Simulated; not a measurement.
An input:

```yaml
crystal:
  lattice:
    - [3.7161349801, 0.0, 0.0]
    - [-1.8580674901, 3.2182672966, 0.0]
    - [0.0, 0.0, 12.4750302137]
  atoms:
    - { symbol: Pr, position: [0.0, 1.0, 1.0], spin: 2.359 }
    - { symbol: Pr, position: [0.0, 1.0, 0.5], spin: 2.359 }
    - { symbol: Pr, position: [0.3333333333, 0.6666666667, 0.75], spin: -2.381 }
    - { symbol: Pr, position: [0.6666666667, 0.3333333333, 0.25], spin: -2.381 }
hamiltonian:
  xc: revpbe
  pseudopotentials:
    kind: paw
    paw:
      Pr: "pseudopotentials/Pr.paw"
basis:
  ecutwfc: 420
  fft_grid_basis: typed
kpoints:
  mp_grid: { grid: [13, 13, 4], shift: [0, 0, 0] }
magnetization:
  spin_polarized: true
scf:
  occupations: { method: fermi_dirac, width: 0.05 }
output:
  stress: true
```

Output

```
band count auto-derived: 59 (N_el = 52.0; filled up to band 26; 37 by the electrons, moments and atoms)
Engine: dft, x86_64-unknown-linux-gnu
Pseudopotentials: kind: paw
Pseudopotential: Pr, paw, valence charge 13, recommended cutoff 420 eV (normal) 
Functional definition: revPBE
  parameter kappa = 1.245
  parameter beta = 0.06672455060314922
  exchange = pbe_x(kappa = kappa, mu = beta*pi^2/3)
  correlation = pbe_c(beta = beta)
Crystal: 4 atoms, lattice volume = 149.195 Å³
Basis set: ecut = 420 eV, 2921 PW (Γ)
Bands: 59, of which v1, the nominal top of the filled ones, is band 26 counted from 1 (25 counted from 0)
Symmetry: 24 space group operations
Space group: P63/mmc (ITA 194), of the structure as read, at distance tolerance 5.3e-5 Å
Magnetic group: BNS 194.263 (UNI 1493), of the structure as read, at distance tolerance 5.3e-5 Å
k-points: 63 of 676
Non-local potential: Pr, projectors of the file, l = 0: 3, l = 1: 2, l = 2: 2, l = 3: 3
PAW form: soft (Blöchl's): semilocal exchange-correlation on the pseudo side does not see the compensation charge
PAW frozen core: Pr, regenerated for the run's functional, and the local potential with it (the file was generated under x = pbe(κ = 0.804, μ = 0.2195149727645171), c = pbe(β = 0.06672455060314922))
PAW one-centre angular grid: Pr, 590 points (default); XC on 64 Gauss nodes
Initial density: superposition of atomic densities (chi_scale 0.1, normalization cell)
Starting moments: Σ|m| = 9.48 μB on 4 of 4 sites
Initial wavefunctions: pseudopotential atomic-orbital guess
Functional: x = revpbe(κ = 1.245, μ = 0.2195149727645171), c = pbe(β = 0.06672455060314922)
iter 1 solved again at ethr=4.25e-4 eV; its pass at ethr=3.10e-3 eV (dr2=2.21e-1 eV) is discarded
SCF iter   1: F=—  HF=-27763.505383 eV  |F-HF|=—  |Δ(HF+E_count)|=         —  Δρ=3.14e-2 (↑3.14e-2 ↓3.13e-2)  dr2=2.25e-1  dr2_m=1.29e0  M=-0.087 μB ∫|m|=9.125 μB  β_m=0.30  ethr=4.25e-4  ⟨swp⟩=1.9  Hψ=32754  notcnv=0
Mixer restart at iter 1: flushing history
spin=Collinear: Kerker preconditioning applied to the charge; magnetization (m = ρ↑ − ρ↓) channel mixes plain (no charge-response kernel on spin).
SCF iter   2: F=—  HF=-27764.267188 eV  |F-HF|=—  |Δ(HF+E_count)|=         —  Δρ=2.38e-2 (↑2.38e-2 ↓2.38e-2)  dr2=7.02e-2  dr2_m=7.42e-1  M=-0.080 μB ∫|m|=9.301 μB  β_m=0.30  ethr=4.25e-4  ⟨swp⟩=2.0  Hψ=14864  notcnv=0
...
Free energy (F): -27766.169023 eV
Harris-Foulkes:  -27766.169023 eV  (|F-HF|=1.71e-10)
Internal energy: -27765.982724 eV  (E = F + TS)
E sigma→0 (E₀):  -27766.075873 eV
Entropy (-TS):   -0.186299 eV (-46.575 meV/atom)
Fermi energy:    11.033951 eV
--- Per-component energies (eV) ---
  E_band       = -143.567154
  E_kinetic    = 1350.941465
  E_local      = -2590.952802  (includes V_loc(G=0)·N_el)
  E_nonlocal   = 279.905311
  E_hartree    = 901.114382
  E_xc         = -882.683122
  E_vxc        = -964.651749  (∫ρ·V_xc dr)
  E_paw        = -22617.211984  (= ΣΔE_a)
  E_vpaw       = -21.038282  (= ΣTr[D̂ρ^β])
  E_aug_tail   = -0.000000  (compensation charges beyond the density's cutoff)
  E_ewald      = -4206.846473
  E_core_change = -0.249502  (= ΣΔE_core)
  E_smearing   = -0.186299  (= −TS)
  E_closure    = 0.000000  (closes the sum)
  Σ components = -27766.169023   (vs F -27766.169023, Δ=0.00e0)
--- Stress (GPa, compression-positive) ---
       -0.847102      -0.000121       0.000000
       -0.000121      -0.846963       0.000000
        0.000000       0.000000      -1.022268
  P = ⅓ Tr σ = -0.9054 GPa (-9.054 kbar)
--- Band table (eV; the first three rows and the last of 294) ---
  k-point 0 ↑: bands = ["-24.9816", "-24.9792", "-23.9102", "-23.9068", "-7.2428", "-7.0355", "-6.5860", "-6.5826", "-6.5785", "-6.5751", "-6.2080", "-5.9505", "-5.7119", "-5.7092", "-5.6989", "-5.6962", "7.5307", "8.5980", "9.1303", "9.4785", "10.6130", "10.6786", "10.7751", "10.8225", "10.9343", "10.9366", "11.5428", "11.5478", "11.7030", "11.7240", "11.7450", "11.7477", "11.7636", "11.9418", "11.9457", "12.3383", "12.4114", "12.4307", "12.4704", "12.4772", "12.5336", "12.6164", "12.6171", "12.6183", "12.7228", "12.7229", "12.7611", "12.8223", "12.8385", "12.8596", "12.8661", "12.8924", "13.0819", "13.1352", "13.2631", "13.3400", "13.3602", "13.4141", "13.4700"]
  k-point 1 ↑: bands = ["-24.9813", "-24.9795", "-23.9097", "-23.9073", "-7.2178", "-7.0730", "-6.5855", "-6.5831", "-6.5780", "-6.5756", "-6.1632", "-5.9830", "-5.7114", "-5.7095", "-5.6986", "-5.6967", "7.6335", "8.3222", "9.2966", "9.4742", "10.6325", "10.6754", "10.7795", "10.8151", "10.9346", "10.9363", "11.5452", "11.5481", "11.7263", "11.7446", "11.7469", "11.7579", "11.8288", "11.9423", "11.9451", "12.3519", "12.4040", "12.4395", "12.4592", "12.4915", "12.5118", "12.5538", "12.5745", "12.6392", "12.6777", "12.7581", "12.8047", "12.8212", "12.8535", "12.8740", "12.8931", "12.8940", "13.0961", "13.1437", "13.2636", "13.2993", "13.3241", "13.3457", "13.4030"]
  k-point 2 ↑: bands = ["-24.9804", "-24.9804", "-23.9085", "-23.9085", "-7.1513", "-7.1513", "-6.5843", "-6.5843", "-6.5768", "-6.5768", "-6.0673", "-6.0673", "-5.7103", "-5.7103", "-5.6978", "-5.6978", "7.9213", "7.9213", "9.4355", "9.4355", "10.6619", "10.6619", "10.7962", "10.7962", "10.9354", "10.9354", "11.5479", "11.5479", "11.7431", "11.7431", "11.7458", "11.7458", "11.9436", "11.9436", "12.1155", "12.1155", "12.4669", "12.4669", "12.4778", "12.4778", "12.5345", "12.5345", "12.5769", "12.5769", "12.6688", "12.6688", "12.8212", "12.8212", "12.8906", "12.8906", "12.9319", "12.9319", "13.1262", "13.1262", "13.2756", "13.2756", "13.2806", "13.2806", "13.3550"]
  k-point 146 ↓: bands = ["-24.8994", "-24.8994", "-23.8027", "-23.8027", "-7.4497", "-7.4497", "-6.9873", "-6.9873", "-6.8300", "-6.8300", "-6.4723", "-6.4723", "-6.0083", "-6.0083", "-5.9318", "-5.9318", "9.6720", "9.6720", "9.8475", "9.8475", "10.4152", "10.4152", "10.7806", "10.7806", "10.9825", "10.9825", "11.0278", "11.0278", "11.4682", "11.4682", "11.5675", "11.5675", "11.6264", "11.6264", "11.8115", "11.8115", "11.9959", "11.9959", "12.3453", "12.3453", "12.4944", "12.4944", "12.5383", "12.5383", "12.5771", "12.5771", "12.8895", "12.8895", "13.1097", "13.1097", "13.2326", "13.2326", "13.2798", "13.2798", "13.5132", "13.5132", "13.8388", "13.8388", "15.8448"]
Error: SIGTERM received: cancelled ahead of the end of the searches for a lower state and the checks behind the self-consistent cycle: the result that stood is reported, with what was made of it, and may lie above the state on which the run would have ended. A resume of goes on from the state saved last, or from a result that was left at `state.next`, and makes the searches and checks that nothing else bars: give the resume the same folder of runs
Name the folder of runs with --runs-dir
```

The run was cut off at its time limit.

The f occupation was not exhaustively searched.

The revPBE equation of state behind this (4 atoms in its input) was stopped at its time limit after 13 min of wall time on 4 threads (processor not recorded). The program was a development build.
